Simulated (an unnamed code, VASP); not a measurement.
# CuO: VASP beside the unnamed code

Contents of INCAR:

```
PREC = Accurate
ENCUT = 520
EDIFF = 1E-7
ISMEAR = -1
SIGMA = 0.05
LREAL = F
LASPH = T
NELM = 80
ALGO = Normal
ISIF = 2
LWAVE = F
LCHARG = F
GGA = PE
NBANDS = 16
```

File KPOINTS:

```
regular mesh
0
Gamma
  10 10 10
```

POSCAR

```
CuO
1.0
    2.5180524539      0.0000000000      0.0000000000
    0.0000000000      2.5180524539      0.0000000000
    0.0000000000      0.0000000000      2.5180524539
Cu O
1 1
Direct
    0.0000000000      0.0000000000      0.0000000000
    0.5000000000      0.5000000000      0.5000000000
```

File input.yaml:

```yaml
crystal:
  lattice:
    - [2.5180524539, 0.0, 0.0]
    - [0.0, 2.5180524539, 0.0]
    - [0.0, 0.0, 2.5180524539]
  atoms:
    - { symbol: Cu, position: [0.0, 0.0, 0.0] }
    - { symbol: O, position: [0.5, 0.5, 0.5] }
kpoints:
  mp_grid: { grid: [10, 10, 10] }
scf:
  occupations: { method: fermi_dirac, width: 0.05 }
hamiltonian:
  xc: pbe
  pseudopotentials: { kind: all_electron, lapw: { basis_error: 0.0005 } }
output:
  forces: true
  stress: true
  eigenvalues: true
```

Change from the starting cell: volume scaled by 0.96.

Alike in both runs: task single point; functional PBE; k mesh 10 × 10 × 10; occupations fermi-dirac, width 0.05 eV; no spin polarisation.

```csv
,VASP,unnamed code
version,VASP 6.6.1,unnamed code
potentials or method,"VASP PAW PBE potentials, release 64 (Cu, O)","all-electron LAPW, scalar-relativistic"
plane-wave cutoff (eV),520,see its input
```

VASP gave:

| Item | Value |
| --- | --- |
| gap on the k mesh at the Fermi level (eV) | none |
| pressure (GPa) | 33.0 |

Problem. What did the unnamed code give for the same quantities?

Solution. gap on the k mesh at the Fermi level (eV): none; pressure (GPa): 32.6.

A gap of «none» marks a metal or a gap that the smearing closes. The unnamed code ran all-electron here, so the differences hold the error of VASP's frozen core and of both bases.

Caveats: an odd number of electrons without spin polarisation forces a metal; a magnetic or distorted state may lie lower; the run has no spin polarisation; semilocal functionals often make such compounds metallic where correlation or magnetic order opens a gap, which also shifts bond lengths; so large a pressure means that the cell lies far from this level's equilibrium, or that cutoff or potentials fall short (VASP).

Run times:

|  | VASP | unnamed code |
| --- | --- | --- |
| wall time | not given | 7 s |
| run on | 1 core | 1 thread |
| processor | Intel Xeon Platinum 8488C (Sapphire Rapids) | AMD EPYC 7R43 (Zen 3) |
| launch command | `mpirun -np 1 vasp_std > vasp.out` | `dft run input.yaml --threads 1 --pin off --max-ram 3072MiB --backend cpu --events-out ev --progress --plain --runs-dir out` |

Each time is that of a single run on a shared host, so it is rough. A run may also have computed things that aren't shown. The unnamed code was a development build.
